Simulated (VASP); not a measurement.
# GaP, energy difference of two geometries: which settings are enough?

GaP, F-43m (no. 216), 2 atoms in the cell. PBEsol, energy difference of two geometries; PAW potentials Ga_d, P (PBE set). VASP 6.6.1.

Wanted: energy difference within 0.5 meV/atom.

What the run is for: energy difference; Second geometry: volume scaled by 1.06.

Caution: the series after EDIFF ran at its loose choice, so their scatter is partly unfinished convergence.

The series start from Plane-wave cutoff (eV): 370; k-point mesh: 7 × 7 × 7; Precision mode (PREC): Accurate; Electronic threshold (eV): 1e-6; Aspherical gradient terms in the spheres (LASPH): yes; Electronic algorithm: ALGO=Normal. Each series keeps the choices made before it, and each single choice may use up half of a tolerance. Times cover all steps of a run.

## Plane-wave cutoff (eV)

| Plane-wave cutoff (eV) | Energy difference (meV/atom) | Time (s) |
|---|---|---|
| 230 | 26.33 | 5.5 |
| 280 | 21.29 | 7.2 |
| 330 | 21.38 | 7.4 |
| 370 | 21.38 | 8.8 |
| 430 | 21.27 | 11 |
| 500 | 21.27 | 12 |
| 600 (reference) | 21.28 | 14 |

Chosen: 280, the loosest value from which every tighter one stays within half of the tolerance.

## k-point mesh

| k-point mesh | Energy difference (meV/atom) | Time (s) |
|---|---|---|
| 2 × 2 × 2 | -28.16 | 3.6 |
| 3 × 3 × 3 | 9.73 | 3.8 |
| 4 × 4 × 4 | 18.67 | 4.6 |
| 5 × 5 × 5 | 20.65 | 5.2 |
| 6 × 6 × 6 | 21.16 | 6.4 |
| 7 × 7 × 7 | 21.29 | 7.2 |
| 9 × 9 × 9 | 20.97 | 11 |
| 11 × 11 × 11 | 20.93 | 16 |
| 14 × 14 × 14 (reference) | 21.00 | 26 |

Chosen: 9 × 9 × 9.

## Precision mode (PREC)

| Precision mode (PREC) | Energy difference (meV/atom) | Time (s) |
|---|---|---|
| SingleN | 21.59 | 5.5 |
| Normal | 20.83 | 5.6 |
| Accurate (reference) | 20.97 | 11 |

Chosen: Normal.

## Electronic threshold (eV)

| Electronic threshold (eV) | Energy difference (meV/atom) | Time (s) |
|---|---|---|
| 0.001 | 20.83 | 4.3 |
| 0.0001 | 20.83 | 4.8 |
| 1e-5 | 20.83 | 5.6 |
| 1e-6 | 20.83 | 5.6 |
| 1e-7 | 20.83 | 6.2 |
| 1e-8 (reference) | 20.83 | 7.0 |

Chosen: 0.001.

## Aspherical gradient terms in the spheres (LASPH)

| Aspherical gradient terms in the spheres (LASPH) | Energy difference (meV/atom) | Time (s) |
|---|---|---|
| no | 20.97 | 3.4 |
| yes (reference) | 20.83 | 4.3 |

Chosen: no.

## Electronic algorithm

| Electronic algorithm | Energy difference (meV/atom) | Time (s) |
|---|---|---|
| ALGO=Normal | 20.97 | 3.4 |
| ALGO=Fast | 20.98 | 3.6 |
| ALGO=VeryFast | 20.98 | 4.8 |
| ALGO=All ISEARCH=1 | 20.96 | 3.8 |
| ALGO=All ISEARCH=0 | 20.96 | 3.8 |
| ALGO=Damped TIME=0.4 | 20.78 | 3.9 |
| ALGO=Damped TIME=0.1 | 21.02 | 4.7 |
| ALGO=Old Fast | 20.97 | 3.6 |

Chosen: ALGO=Normal; no other choice that stays within half of the tolerance saves 30 % of the time.

## All choices together

| Input | Energy difference (meV/atom) | Time (s) |
|---|---|---|
| the program's defaults (naive) | 18.25 | 1.8 |
| chosen settings | 20.97 | 3.4 |
| reference settings throughout | 21.23 | 73 |

The tolerance is met.

## The input

INCAR:
```
ALGO = Normal
EDIFF = 0.001
EFERMI = MIDGAP
ENCUT = 280
GGA = PS
GGA_COMPAT = F
ISIF = 2
ISMEAR = 0
LASPH = F
LCHARG = F
LREAL = F
LWAVE = F
NELM = 120
PREC = Normal
SIGMA = 0.03
```

KPOINTS:
```
Automatic mesh
0
Gamma
  9 9 9
  0 0 0
```

POSCAR.step1:
```
GaP
1.0
    0.0000000000      2.7252500000      2.7252500000
    2.7252500000      0.0000000000      2.7252500000
    2.7252500000      2.7252500000      0.0000000000
Ga P
1 1
Direct
    0.0000000000      0.0000000000      0.0000000000
    0.7500000000      0.7500000000      0.7500000000
```

POSCAR.step2:
```
GaP
1.0
    0.0000000000      2.7786998443      2.7786998443
    2.7786998443      0.0000000000      2.7786998443
    2.7786998443      2.7786998443      0.0000000000
Ga P
1 1
Direct
    0.0000000000      0.0000000000      0.0000000000
    0.7500000000      0.7500000000      0.7500000000
```

Commands (each step's output is kept before the next begins):
```
cat potpaw_PBE.64/Ga_d/POTCAR potpaw_PBE.64/P/POTCAR > POTCAR
cp POSCAR.step1 POSCAR
mpirun -np 1 vasp_std > vasp.out
cp POSCAR.step2 POSCAR
mpirun -np 1 vasp_std > vasp.out
```

The chosen input took VASP 6.6.1 3.4 s on 1 core (AMD EPYC 9R45 (Zen 5)), a shared host.

## An input that fails: too few bands

VASP's message: The number of bands is not sufficient to hold all electrons. I am sorry, but this calculation does not make sense. If you want to calculate only selected states, you need to set either EFERMI or EREF. EREF specifies around which energy states are supposed to be calculated. I found NBANDS = 8, NELECT = ….

Changes against the starting input:
```
- NELM = 120
+ NELM = 84
+ NBANDS = 8
```
